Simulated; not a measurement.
The system is TiSe.

```
Ti Se
1.0
     3.40340    0.00000    0.00000
     0.00000    3.40340    0.00000
     0.00000    0.00000    3.40340
Ti Se
1 1
Cartesian
  0.0000 0.0000 0.0000
  1.7017 1.7017 1.7017
```

The cell comes from a database or a generator and needn't be the stable form of this composition.

Base run:

```yaml
Program: an electronic-structure code
Functional: PBE
Potentials_or_basis: all-electron LAPW, scalar-relativistic
Cutoff: 197 eV (chosen from the basis error)
Basis_error_allowed: 0.001 eV/atom
k_mesh: 6 × 6 × 6
Occupations: gaussian, width 0.05 eV
Spin: collinear spin, ferromagnetic start
Starting_moments: "[2.0, 0.0] μB"
Fixed_moment: 2 μB
Hubbard_terms: Ti d U = 3 eV
```

Its results: pressure 2.1 GPa; site moments Ti +1.86; Se -0.04 μB.

Question: The run is repeated on the same cell with these changes: hubbard terms from Ti d U = 3 eV to none. What comes out?

Answer: Pressure -8.5 GPa; site moments Ti +1.82; Se -0.07 μB.

Caveats: the total moment is fixed, so each spin has its own Fermi level; U is the effective U less J, on atomic orbitals that reach past the spheres (some runs); the k mesh is thin for a metal, which can move the energy by tens of meV per atom (some runs).

Wall-clock times with 2 atoms in the input: PBE single point, 18 s; PBE+U single point, 2.2 min. They ran on one thread of Arm Neoverse N1. Launch command: `dft run input.yaml --threads 1 --pin off --max-ram 3072MiB --backend cpu --events-out ev --progress --plain --runs-dir out`. This isn't a like-for-like benchmark. The hosts were shared, so the times are rough. The program was a development build.
